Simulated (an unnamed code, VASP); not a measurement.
# Two plane-wave programs on Mn

```
CELL_PARAMETERS angstrom
2.25139 0.00000 0.00000
0.00000 2.25139 0.00000
0.00000 0.00000 2.25139
ATOMIC_POSITIONS crystal
Mn 0.00000 0.00000 0.00000
```

Alike in both runs: task single point; functional BLYP; k mesh 15 × 15 × 15; occupations fermi-dirac, width 0.1 eV; no spin polarisation.

|  | VASP | unnamed code |
| --- | --- | --- |
| version | VASP 6.6.1 | unnamed code |
| potentials or method | VASP PAW PBE potentials, release 64 (Mn_pv) | plane waves (420 eV) with PAW, scalar-relativistic |
| plane-wave cutoff (eV) | 520 | 420 |
| valence electrons in the cell | 13 | 15 |

VASP gave:

```
pressure (GPa) : 19.2
```

Problem. Estimate the unnamed code's values.

Solution. Pressure (GPa): 18.8.

The two sets of potentials don't hold the same shells in valence.

Caveats: so large a pressure means that the cell lies far from this level's equilibrium, or that cutoff or potentials fall short (VASP); the potentials were made for another functional, which shifts forces and pressure (VASP); the run has no spin polarisation. Spin polarisation is off, so any magnetic state and its effect on volume and gap are missing.

How long it took:

|  | VASP | unnamed code |
| --- | --- | --- |
| wall time | not given | 0.78 s |
| run on | 1 core | 2 threads |
| processor | Intel Xeon Platinum 8559C (Emerald Rapids) | Intel Xeon Platinum 8259CL (Skylake/Cascade Lake) |
| launch command | `mpirun -np 1 vasp_std > vasp.out` | not recorded |

Each time is that of a single run on a shared host, so it is rough. A run may also have computed things that aren't shown. The unnamed code was a development build. These times show the scale of the cost.
